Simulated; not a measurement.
# TaP under changes of volume

One of the cells (18.262 Å³/atom); the others are scaled copies at fixed shape and fractional positions:

```
Ta P
1.0
     2.91870    0.00000    0.00000
    -1.45935    2.52767    0.00000
     0.00000    0.00000    4.95067
Ta P
1 1
Direct
  0.00000 0.00000 0.50000
  0.00000 0.00000 0.00000
```

The cell was built by a generator and needn't be a form met in nature.

- Program: an electronic-structure code
- Functional: PBE
- Potentials or basis: built-in PAW
- Cutoff: 420 eV (not typed: the program's choice for these potentials)
- k mesh: 10 × 10 × 6
- Occupations: fermi-dirac, width 0.05 eV
- Spin: no spin polarisation

```csv
volume (Å³/atom),energy over the lowest point (meV/atom),pressure (GPa)
17.166,28.91,9.2
17.531,?,?
17.897,2.53,2.6
18.262,0.00,-0.3
18.627,3.72,-2.9
18.992,13.08,-5.2
19.358,27.58,-7.4
```

What does the run at 17.531 Å³/atom give?

Energy over the lowest point 11.95 meV/atom; pressure 5.8 GPa.

Worked out: A Birch-Murnaghan fit of order 3 (a polynomial in V^(-2/3)) to the other rows has its minimum at 18.22 Å³/atom with B0 = V·E''(V) = 138 GPa and B' = 3.9 at fixed shape and positions, which overstates the stiffness. It gives 11.93 meV/atom at 17.531 Å³/atom, against the run's 11.95, and -dE/dV = 5.7 GPa, against 5.8.

Energies are extrapolated to zero smearing.

Run times: 7 timed runs behind this (PBE single point; inputs of 2 atoms) took 1 to 1.6 s of wall time each (median 1.5 s), on one thread of Intel Xeon at 2.3 GHz. Launch command: `dft run input.yaml --threads 1 --pin off --max-ram 3584MiB --backend cpu --events-out ev --progress --plain --runs-dir out`. The hosts were shared, so the times are rough. The program was a development build.
